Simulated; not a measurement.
# Is this MoH structure a true minimum?

The cell was found from a structure generator's guess, not taken from experiment.

Theory: DFT PBE, scalar-relativistic, plane waves, PAW. Cutoff 420 eV; k points 18×18×10 on the computed 4-atom cell (Γ-centred); Gaussian smearing, width 0.10 eV; no spin polarisation.

The cell below (4 atoms, space group P6_3/mmc (No. 194)) is relaxed within its symmetry.

```yaml
crystal:
  lattice:
    - [2.92646, 0.00000, 0.00000]
    - [-1.46323, 2.53439, 0.00000]
    - [0.00000, 0.00000, 4.75541]
  atoms:
    - { symbol: H, position: [0.00000, 0.00000, 0.50000] }
    - { symbol: H, position: [0.00000, 0.00000, 0.00000] }
    - { symbol: Mo, position: [0.66667, 0.33333, 0.75000] }
    - { symbol: Mo, position: [0.33333, 0.66667, 0.25000] }
```

For the test a repeat of it with 8 atoms (edges 2.93, 4.76, 5.07 Å) was strained at random (σ = 1.5 % a component), the atoms were moved at random (σ = 0.15 Å), and all was relaxed again on a coarse 8×6×4 mesh (in the run’s order of axes) with 0.20 eV smearing, with no symmetry imposed.

Task: Is the structure stable against such a distortion?

Result: It returns, within 1 meV/atom of the unmoved cell on that mesh and with the same symmetry when read at 0.1 Å. No instability shows in this cell; modes of other wave vectors, which need another repeat, aren't tested.

Wall time of the runs, where recorded: PBE single point (8 atoms), 5.1 s; PBE cell relaxation (2 runs, 4 to 8 atoms), 33 s to 1.9 min each. They ran on one thread of Arm Neoverse V2. Launch command: `dft run input.yaml --threads 1 --pin off --max-ram 2560MiB --backend cpu --events-out ev --progress --plain --runs-dir out`. Each time covers all that its run computed. The hosts were shared, so the times are rough. The program was a development build.
